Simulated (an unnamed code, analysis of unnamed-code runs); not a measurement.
# Does N_O go to the (101) surface of TiO2?

Question: does neutral N_O prefer the (101) surface of TiO2 or the inside, and by how much? The same defect is put at one site in each of several layers from the top towards the middle of one slab. Model: a cell of 108 host atoms with 1 O taken out and 1 N put in.

Program: the unnamed code. Level of theory: plane-wave PAW DFT, PBEsol and LDA; a slab with vacuum, neutral defects. Results are calculated unless marked as measured.

## 1. Starting point

The cell holds 108 atoms: 36 Ti, 71 O and 1 N. Its edges and angles: a = 11.348 Å, b = 11.003 Å, c = 22.000 Å, α = 90.0°, β = 90.0°, γ = 110.1°. It derives from TiO2 (space group I4_1/amd), repeated 3×2×1. Vacuum lies along c. Nearest the centre at fractional (0.574, 0.724, 0.710): N69 at 0.00 Å, Ti60 at 1.82 Å, Ti59 at 1.83 Å, O72 at 2.46 Å, O107 at 2.83 Å, O71 at 2.83 Å, O106 at 2.90 Å, O70 at 2.90 Å.

The cell's shortest repeat is 11.0 Å.

## 2. The clean slab

The slab is cut stoichiometric, symmetric and without a dipole, at the in-plane lattice of the database's bulk structure, and all its atoms relax. Miller indices refer to pymatgen's conventional standard cell, whose axes can be ordered otherwise than in the space-group symbol.

Input file slab/input.yaml:

```yaml
crystal:
  lattice:
    - [1.300348, 3.551999, 0.0]
    - [-5.501451, 0.0, 0.0]
    - [0.0, 0.0, 22.0]
  atoms:
    - { symbol: Ti, position: [0.3183005, 0.6366009, 0.3200023] }
    - { symbol: Ti, position: [0.6018058, 0.2036116, 0.3600018] }
    - { symbol: Ti, position: [0.4523217, 0.9046435, 0.4800003] }
    - { symbol: Ti, position: [0.735827, 0.4716541, 0.5199997] }
    - { symbol: Ti, position: [0.586343, 0.172686, 0.6399982] }
    - { symbol: Ti, position: [0.8698483, 0.7396966, 0.6799977] }
    - { symbol: O, position: [0.4224165, 0.8448329, 0.3931457] }
    - { symbol: O, position: [0.1389111, 0.2778223, 0.3531462] }
    - { symbol: O, position: [0.7811951, 0.5623902, 0.3268579] }
    - { symbol: O, position: [0.4976898, 0.9953796, 0.2868584] }
    - { symbol: O, position: [0.5564377, 0.1128754, 0.5531437] }
    - { symbol: O, position: [0.2729324, 0.5458648, 0.5131442] }
    - { symbol: O, position: [0.9152164, 0.8304327, 0.4868558] }
    - { symbol: O, position: [0.6317111, 0.2634221, 0.4468563] }
    - { symbol: O, position: [0.690459, 0.3809179, 0.7131416] }
    - { symbol: O, position: [0.4069536, 0.8139073, 0.6731421] }
    - { symbol: O, position: [0.0492376, 0.0984753, 0.6468538] }
    - { symbol: O, position: [0.7657323, 0.5314646, 0.6068543] }
basis:
  ecutwfc: 420
  xc_grid: 2
hamiltonian:
  xc: pbesol
  pseudopotentials: { kind: paw, paw: { folder: soft_1 }, xc_functional: pbe }
kpoints:
  mp_grid: { grid: [6, 4, 1] }
scf:
  occupations: { method: fermi_dirac, width: 0.01 }
  max_iter: 100
relax:
  f_tol: 0.01
  max_steps: 100
  random_displacement: { amplitude: 0.03, seed: 4398 }
output:
  forces: true
  eigenvalues: true
```

Launch:

```bash
$ dft run input.yaml --threads 32 --pin off --max-ram 84787MiB --backend cuda --events-out ev --progress --plain --runs-dir out --max-vram 78GiB
```

Numbers of over 12 decimals in the logs are rounded to 6 here.

Log:

```text
[...]
Engine: dft, aarch64-unknown-linux-gnu
[...]
Pseudopotential: Ti, paw, valence charge 12, recommended cutoff 420 eV (normal), soft_1/Ti.paw
Pseudopotential: O, paw, valence charge 6, recommended cutoff 420 eV (normal), soft_1/O.paw
Functional definition: PBEsol
[...]
Crystal: 18 atoms, lattice volume = 429.905 Å³
Basis set: ecut = 420 eV, 8395 PW (Γ), exchange–correlation on 54×80×300 points (8 copies of the dense FFT grid, shifted against one another)
Bands: 90, of which v1, the nominal top of the filled ones, is band 72 counted from 1 (71 counted from 0)
[...]
k-points: 14 of 24 (time reversal used)
[...]
Functional: x = pbesol(κ = 0.804, μ = 0.123457), c = pbesol(β = 0.046)
[...]
SCF 1 converged in 13 iterations: F = -21595.754323 eV  dr2 = 1.57e-6
[...]
relax step   1: F+E_penalty+E_count = -21595.75432280 eV  Δ(F+E_penalty+E_count) = +0.000e0 eV  max|allowed force component| = 3.795e0 eV/Å  Δτ_max = 0.0000 Å  (13 SCF iters, dr2 threshold 2.50e-6 eV, [...]
[...]
SCF 2 converged in 8 iterations: F = -21597.197478 eV  dr2 = 1.79e-5
[...]
relax step   2: F+E_penalty+E_count = -21597.19747786 eV  Δ(F+E_penalty+E_count) = -1.443e0 eV  max|allowed force component| = 2.044e0 eV/Å  Δτ_max = 0.1380 Å  (8 SCF iters, dr2 threshold 1.00e-4 eV,  [...]
[...]
SCF 5 converged in 11 iterations: F = -21597.826584 eV  dr2 = 6.73e-8
[...]
SCF 9 converged in 9 iterations: F = -21597.859453 eV  dr2 = 4.63e-8
[...]
SCF converged after 9 iterations
[...]
--- Relaxed structure (9 steps of the walk, 7 accepted, 0 SCFs on fresh bases) ---
[...]
```

Wall time 9 s (1 × NVIDIA GB200 with 32 threads of Arm Neoverse V2, shared host); peak memory 1.1 GiB.

Relaxation path:

```csv
step,energy less that of the first step (eV),largest force component (eV/Å)
1,0.0000,3.7948
2,-1.4432,2.0442
3,-1.8946,1.1988
4,-1.7743,1.8073
5,-2.0723,0.3410
6,-2.0949,0.2276
7,-2.1036,0.0515
8,-2.1009,0.1372
9,-2.1051,0.0062
```

Relaxation steps 4, 8 were tried and not accepted.

The atoms that moved most (Å, from the sites as typed, ahead of the random displacement, the mean shift of all atoms taken out):

```csv
atom,dx,dy,dz,length
O10,0.321,-0.117,0.060,0.347
O15,-0.321,0.117,-0.060,0.347
Ti5,-0.194,0.071,0.172,0.268
Ti2,0.194,-0.071,-0.172,0.268
Ti6,-0.062,0.022,-0.242,0.251
Ti1,0.062,-0.023,0.242,0.251
O9,0.181,-0.066,-0.126,0.230
O16,-0.181,0.066,0.125,0.230
```

Final coordinates:

```xyz
18
Lattice="1.3003 3.5520 0.0000 -5.5015 0.0000 0.0000 0.0000 0.0000 22.0000" Properties=species:S:1:pos:R:3
Ti   -3.0346    1.1060    7.2802
Ti   -0.1524    2.0650    7.7464
Ti   -4.4354    1.6184   10.7154
Ti   -1.6084    2.5976   11.2808
Ti   -0.3898    2.1515   14.2498
Ti   -3.0091    3.1100   14.7159
O    -3.9577    1.4439    8.7563
O    -1.1708    0.4238    7.7267
O    -1.9054    2.7067    7.0634
O    -4.5166    1.6487    6.3688
O     0.0208    2.0012   12.2083
O    -2.6355    0.9596   11.2318
O    -3.4084    3.2566   10.7645
O    -0.5632    2.2151    9.7878
O    -1.5270    2.5677   15.6273
O    -4.1383    1.5095   14.9324
O    -0.6718    0.2405   14.2696
O    -2.0861    2.7722   13.2399
```

With the common shift taken out, atoms move by up to 0.35 Å from the bulk-cut sites, and by up to 0.24 Å along the normal.

On a dense mesh the slab's energy differs by under 1 meV an atom, so the sampling is kept; the layers are compared at one sampling, where most of this error should cancel, which was not tested.

## 3. Does the supercell reconstruct?

The clean supercell is relaxed from displaced atoms, since a reconstruction that only the larger cell allows would otherwise be counted to the defect.

Input file pristine.relax/input.yaml:

```yaml
crystal:
  lattice:
    - [3.901044, 10.655997, 0.0]
    - [-11.002902, 0.0, 0.0]
    - [0.0, 0.0, 22.0]
  atoms:
    - { symbol: Ti, position: [0.10379224, 0.31260371, 0.33091902] }
    - { symbol: Ti, position: [0.19378763, 0.08255584, 0.35210767] }
    - { symbol: Ti, position: [0.15187433, 0.4569605, 0.48706171] }
    - { symbol: Ti, position: [0.24376792, 0.23260653, 0.51276445] }
[... 98 atom lines left out ...]
    - { symbol: O, position: [0.9722829, 0.91812409, 0.48929546] }
    - { symbol: O, position: [0.87454224, 0.62488829, 0.44490147] }
    - { symbol: O, position: [0.90763069, 0.72421011, 0.71033393] }
    - { symbol: O, position: [0.80832685, 0.92633173, 0.67874537] }
    - { symbol: O, position: [0.68923939, 0.56905952, 0.64861597] }
    - { symbol: O, position: [0.92681949, 0.78182728, 0.60181249] }
basis:
  ecutwfc: 420
  xc_grid: 2
hamiltonian:
  xc: pbesol
  pseudopotentials: { kind: paw, paw: { folder: soft_1 }, xc_functional: pbe }
kpoints:
  mp_grid: { grid: [2, 2, 1] }
scf:
  occupations: { method: fermi_dirac, width: 0.01 }
  max_iter: 100
output:
  forces: true
relax:
  f_tol: 0.015
  max_steps: 80
  random_displacement: { amplitude: 0.05, seed: 4407 }
```

Log:

```text
[...]
Crystal: 108 atoms, lattice volume = 2579.432 Å³
Basis set: ecut = 420 eV, 50425 PW (Γ), exchange–correlation on 160×150×300 points (8 copies of the dense FFT grid, shifted against one another)
Bands: 540, of which v1, the nominal top of the filled ones, is band 432 counted from 1 (431 counted from 0)
[...]
k-points: 4
[...]
relax step   1: F+E_penalty+E_count = -129584.80650295 eV  Δ(F+E_penalty+E_count) = +0.000e0 eV  max|allowed force component| = 2.608e0 eV/Å  Δτ_max = 0.0000 Å  (14 SCF iters, dr2 threshold 5.63e-6 eV [...]
[...]
SCF iter   2: F=—  HF=-129586.603042 eV  |F-HF|=—  |Δ(HF+E_count)|=   2.39e-1  Δρ=2.74e-3  dr2=2.01e-1  ethr=1.23e-4  ⟨swp⟩=5.5  Hψ=2918  notcnv=0  defer=393
[...]
SCF iter   7: F=-129586.544847 eV  HF=-129586.544828 eV  |F-HF|=1.92e-5  |Δ(HF+E_count)|=   1.14e-5  Δρ=4.67e-5  dr2=5.76e-5  ethr=1.16e-8  ⟨swp⟩=3.0  Hψ=7409  notcnv=0
SCF 2 converged in 7 iterations: F = -129586.544847 eV  dr2 = 5.76e-5
[...]
SCF 5 converged in 8 iterations: F = -129587.156778 eV  dr2 = 1.85e-8
relax step   5: F+E_penalty+E_count = -129587.15677806 eV  Δ(F+E_penalty+E_count) = -3.244e-4 eV  max|allowed force component| = 7.369e-3 eV/Å  Δτ_max = 0.0033 Å  (8 SCF iters, accepted)
[...]
SCF converged after 8 iterations
[...]
```

It took 9.8 s on 1 × NVIDIA GB200 with 32 threads; peak memory 2 GiB.

Atoms end at most 0.00 Å from the small cell's positions, so the small cell's structure is at least a local minimum.

## 4. The defect, layer by layer

Each layer's defect is relaxed from random displacements. Layer 1 is shown in full.

Input file layer1_M1.relax/input.yaml:

```yaml
crystal:
  lattice:
    - [3.901044, 10.655997, 0.0]
    - [-11.002902, 0.0, 0.0]
    - [0.0, 0.0, 22.0]
  atoms:
    - { symbol: Ti, position: [0.10371533, 0.31243321, 0.33094005] }
    - { symbol: Ti, position: [0.19366132, 0.08236467, 0.35208739] }
    - { symbol: Ti, position: [0.15192686, 0.45698353, 0.48706211] }
    - { symbol: Ti, position: [0.24375467, 0.23256373, 0.51275131] }
    - { symbol: Ti, position: [0.20197242, 0.10720514, 0.64774182] }
    - { symbol: Ti, position: [0.29193864, 0.37712779, 0.66887988] }
    - { symbol: O, position: [0.13543837, 0.40756421, 0.39802406] }
    - { symbol: O, position: [0.03967417, 0.12032127, 0.35121581] }
    - { symbol: O, position: [0.25392509, 0.26308665, 0.32111466] }
    - { symbol: O, position: [0.15462248, 0.46513177, 0.28947256] }
    - { symbol: O, position: [0.18779494, 0.06475928, 0.55493257] }
    - { symbol: O, position: [0.09005666, 0.27142431, 0.51054233] }
    - { symbol: O, position: [0.30561698, 0.418114, 0.48927831] }
    - { symbol: O, position: [0.20785588, 0.12483253, 0.44489309] }
    - { symbol: O, position: [0.24105478, 0.2244425, 0.71034861] }
    - { symbol: O, position: [0.14172401, 0.42647924, 0.67869761] }
    - { symbol: O, position: [0.02265432, 0.0692594, 0.64861612] }
    - { symbol: O, position: [0.26024733, 0.28201254, 0.60180665] }
    - { symbol: Ti, position: [0.10371868, 0.81243478, 0.33095448] }
    - { symbol: Ti, position: [0.19368864, 0.58236212, 0.35206963] }
    - { symbol: Ti, position: [0.15191659, 0.95697124, 0.48706867] }
    - { symbol: Ti, position: [0.24378936, 0.73259021, 0.51275744] }
    - { symbol: Ti, position: [0.20199294, 0.60721761, 0.64774219] }
    - { symbol: Ti, position: [0.29194138, 0.87712335, 0.66889398] }
    - { symbol: O, position: [0.13543895, 0.90755751, 0.39803971] }
    - { symbol: O, position: [0.03967023, 0.62030612, 0.35121371] }
    - { symbol: O, position: [0.25392491, 0.76309424, 0.32111892] }
    - { symbol: O, position: [0.15459862, 0.96511785, 0.28948368] }
    - { symbol: O, position: [0.18784888, 0.56475451, 0.55493159] }
    - { symbol: O, position: [0.09006285, 0.77143549, 0.51054694] }
    - { symbol: O, position: [0.30562886, 0.9181495, 0.48931668] }
    - { symbol: O, position: [0.20788326, 0.62483792, 0.44490201] }
    - { symbol: O, position: [0.24103774, 0.72442919, 0.71036333] }
    - { symbol: O, position: [0.14172928, 0.9264766, 0.67871182] }
    - { symbol: O, position: [0.02266459, 0.56927472, 0.64860157] }
    - { symbol: O, position: [0.26026312, 0.78200472, 0.60181678] }
    - { symbol: Ti, position: [0.43704318, 0.3124338, 0.33093545] }
    - { symbol: Ti, position: [0.52700564, 0.08237855, 0.35207683] }
    - { symbol: Ti, position: [0.4852288, 0.45696477, 0.48706769] }
    - { symbol: Ti, position: [0.57709012, 0.23255914, 0.51275687] }
    - { symbol: Ti, position: [0.53530262, 0.10721067, 0.64775046] }
    - { symbol: Ti, position: [0.62528057, 0.37713353, 0.66887389] }
    - { symbol: O, position: [0.46875927, 0.40755957, 0.39801912] }
    - { symbol: O, position: [0.37301281, 0.12032599, 0.35121144] }
    - { symbol: O, position: [0.58727375, 0.26308982, 0.32109832] }
    - { symbol: O, position: [0.48794399, 0.46512508, 0.28946397] }
    - { symbol: O, position: [0.52115313, 0.0647428, 0.55492904] }
    - { symbol: O, position: [0.42337478, 0.27140984, 0.51053493] }
[... 6 lines left out ...]
    - { symbol: Ti, position: [0.43704935, 0.81244619, 0.33094218] }
    - { symbol: Ti, position: [0.52701037, 0.58235187, 0.3520724] }
    - { symbol: Ti, position: [0.48525307, 0.95697011, 0.48706634] }
    - { symbol: Ti, position: [0.5771228, 0.73258445, 0.51276195] }
    - { symbol: Ti, position: [0.53531113, 0.60720015, 0.64774406] }
    - { symbol: Ti, position: [0.62528709, 0.87713103, 0.66887863] }
[... 8 lines left out ...]
    - { symbol: "N", position: [0.57443659, 0.72443703, 0.71035118] }
[... 3 lines left out ...]
    - { symbol: Ti, position: [0.77038442, 0.31244635, 0.33093526] }
    - { symbol: Ti, position: [0.86033159, 0.08236923, 0.35207311] }
    - { symbol: Ti, position: [0.81856147, 0.45694293, 0.48706508] }
    - { symbol: Ti, position: [0.91044747, 0.23257703, 0.51275204] }
    - { symbol: Ti, position: [0.86864019, 0.10722018, 0.64773783] }
    - { symbol: Ti, position: [0.95861478, 0.37714443, 0.66886784] }
[... 12 lines left out ...]
    - { symbol: Ti, position: [0.7703578, 0.81243315, 0.33094821] }
    - { symbol: Ti, position: [0.86035441, 0.58237776, 0.35207474] }
    - { symbol: Ti, position: [0.81858248, 0.95696902, 0.48706621] }
    - { symbol: Ti, position: [0.91045448, 0.73257482, 0.51274034] }
    - { symbol: Ti, position: [0.86865528, 0.6072128, 0.6477279] }
    - { symbol: Ti, position: [0.95860421, 0.87712572, 0.66887626] }
[... 4 lines left out ...]
    - { symbol: O, position: [0.85450815, 0.56475445, 0.55491447] }
    - { symbol: O, position: [0.75671774, 0.77143496, 0.51054608] }
    - { symbol: O, position: [0.97228535, 0.9181175, 0.48928421] }
    - { symbol: O, position: [0.87451906, 0.62483126, 0.44488882] }
    - { symbol: O, position: [0.90770305, 0.72442011, 0.71034204] }
    - { symbol: O, position: [0.80839508, 0.92648537, 0.6787039] }
    - { symbol: O, position: [0.68931253, 0.56924432, 0.64858643] }
    - { symbol: O, position: [0.92690147, 0.78200209, 0.60179949] }
basis:
  ecutwfc: 420
  xc_grid: 2
hamiltonian:
  xc: pbesol
  pseudopotentials: { kind: paw, paw: { folder: soft_1 }, xc_functional: pbe }
kpoints:
  mp_grid: { grid: [2, 2, 1] }
magnetization:
  spin_polarized: true
  initial_magnetization: 1
  spin_locking: { lock_magnetization: hard }
scf:
  occupations: { method: fermi_dirac, width: 0.01 }
  max_iter: 80
output:
  forces: true
relax:
  f_tol: 0.03
  max_steps: 90
  random_displacement: { amplitude: 0.05, seed: 4399 }
```

Log:

```text
[...]
Crystal: 108 atoms, lattice volume = 2579.432 Å³
Basis set: ecut = 420 eV, 50425 PW (Γ), exchange–correlation on 160×150×300 points (8 copies of the dense FFT grid, shifted against one another)
Bands: 540, of which v1, the nominal top of the filled ones, is band 432 counted from 1 (431 counted from 0)
[...]
k-points: 4
[...]
spin=Collinear: Resta preconditioning applied to the charge; magnetization (m = ρ↑ − ρ↓) channel mixes plain (no charge-response kernel on spin).
SCF iter   2: F=—  HF=-129407.964550 eV  |F-HF|=—  |Δ(HF+E_count)|=    1.46e2  Δρ=1.88e-2 (↑1.86e-2 ↓1.88e-2)  dr2=3.61e1  dr2_m=1.22e-1  M=1.000 μB ∫|m|=1.076 μB  β_m=0.33  ethr=3.10e-3  ⟨swp⟩=3.8  H [...]
[...]
SCF iter  12: F=-129399.296635 eV  HF=-129399.296639 eV  |F-HF|=3.39e-6  |Δ(HF+E_count)|=   3.52e-6  Δρ=1.17e-5 (↑1.05e-5 ↓1.17e-5)  dr2=1.05e-5  dr2_m=2.72e-7  M=1.000 μB ∫|m|=1.156 μB  ethr=2.61e-9  [...]
SCF 1 converged in 12 iterations: F = -129399.296635 eV  dr2 = 1.05e-5
[...]
relax step   1: F+E_penalty+E_count = -129399.29663533 eV  Δ(F+E_penalty+E_count) = +0.000e0 eV  max|allowed force component| = 2.834e0 eV/Å  Δτ_max = 0.0000 Å  (12 SCF iters, dr2 threshold 2.25e-5 eV [...]
[...]
SCF 2 converged in 9 iterations: F = -129401.392464 eV  dr2 = 6.58e-6
[...]
SCF 4 converged in 11 iterations: F = -129401.645526 eV  dr2 = 1.68e-5
[...]
SCF 8 converged in 8 iterations: F = -129402.055843 eV  dr2 = 2.51e-8
[...]
SCF converged after 8 iterations
[...]
```

It took 29 s on 1 × NVIDIA GB200 with 32 threads; peak memory 2.8 GiB; 2.6 min of CPU time.

The steps of the relaxation:

| step | energy less that of the first step (eV) | largest force component (eV/Å) |
| --- | --- | --- |
| 1 | 0.0000 | 2.8337 |
| 2 | -2.0958 | 1.2586 |
| 3 | -2.1658 | 1.1071 |
| 4 | -2.3489 | 2.1568 |
| 5 | -2.7106 | 0.7194 |
| 6 | -2.7430 | 0.4594 |
| 7 | -2.7583 | 0.0711 |
| 8 | -2.7592 | 0.0266 |

The atoms that moved most (Å, from the sites as typed, ahead of the random displacement, the mean shift of all atoms taken out):

```csv
atom,dx,dy,dz,length
N69,-0.006,0.000,0.095,0.095
O107,-0.038,0.009,0.068,0.079
O71,-0.037,0.018,0.065,0.076
O52,0.034,-0.014,-0.040,0.054
O89,-0.044,0.018,0.008,0.049
Ti60,-0.030,0.012,-0.032,0.045
O65,0.020,-0.006,-0.028,0.035
O72,0.032,-0.010,-0.008,0.034
```

Neighbours of N69 at the end:

| atom | distance (Å) |
| --- | --- |
| Ti60 | 1.911 |
| Ti59 | 1.917 |
| O72 | 2.552 |
| O71 | 2.818 |
| O107 | 2.819 |
| O106 | 2.916 |
| O70 | 2.917 |
| O52 | 3.230 |

All relaxations:

| layer | depth (Å) | moment (μB) | outcome | structures computed | largest displacement from the input (Å) | time |
| --- | --- | --- | --- | --- | --- | --- |
| 1 | 0.00 | 1 | converged | 8 | 0.09 | 29 s |
| 2 | 0.70 | 1 | converged | 9 | 0.11 | 34 s |
| 3 | 1.36 | 1 | converged | 9 | 0.11 | 29 s |
| 4 | 2.39 | 1 | converged | 8 | 0.09 | 30 s |

The relaxation ends 26 meV an atom lower than the displaced start, with a largest force component of 0.027 eV/Å.

(Continued in part 2 of 2.)

[Logs are printed without paths, hosts, clocks, repeated set-up lines and the standing remarks that a program may print on its own settings, such as how far it seeks lower states.]

[Hosts, paths, dates, database ids (printed as entryN), source tags and the programs' standing remarks are cut or masked in the printed files.]

[Maps of the electrostatic potential energy from the unnamed code leave out the sawtooth potential of an applied field or a dipole correction, so their vacuum need not be flat.]
